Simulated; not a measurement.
CrN, 2 atoms in the cell. The structure is hexagonal, space group P-6m2 (No. 187). Conventional cell: a = 2.896 Å, b = 2.896 Å, c = 2.827 Å, α = 90.00°, β = 90.00°, γ = 120.00°. Cr (site symmetry -6m2) is surrounded by 6 N at 2.19 Å. N (site symmetry -6m2) has 6 Cr at 2.19 Å as nearest neighbours. The cell comes from a database or a generator and needn't be the stable form of this composition.

| Item | Value |
| --- | --- |
| Program | unnamed code |
| Task | single point |
| Functional | r2SCAN |
| Potentials or basis | built-in PAW |
| Cutoff | 500 eV (not typed: the program's choice for these potentials) |
| k mesh | 7 × 7 × 7 |
| Occupations | gaussian, width 0.05 eV |
| Spin | collinear spin, ferromagnetic start |
| Starting moments | [3.0, 0.0] μB |
| Fixed moment | 3 μB |
| Hubbard terms | Cr d U = 8 eV |
| Hubbard projectors | ortho-atomic (the default) |
| Double counting | fll (the default) |

Potentials or basis: built-in PAW.

Run with:

```console
$ dft run input.yaml --threads 2 --pin off --max-ram 5632MiB --backend cpu --events-out ev --progress --plain --runs-dir out
```

Hardware: 2 threads of Arm Neoverse V1, on a shared host.

Question: How long does it take, and how much memory?

Answer: Run time: 25 s on 2 threads of Arm Neoverse V1, with other jobs on the host, peak memory 0.46 GiB. Counts: scf iterations 21, plane waves 527, k points 32, bands 15.
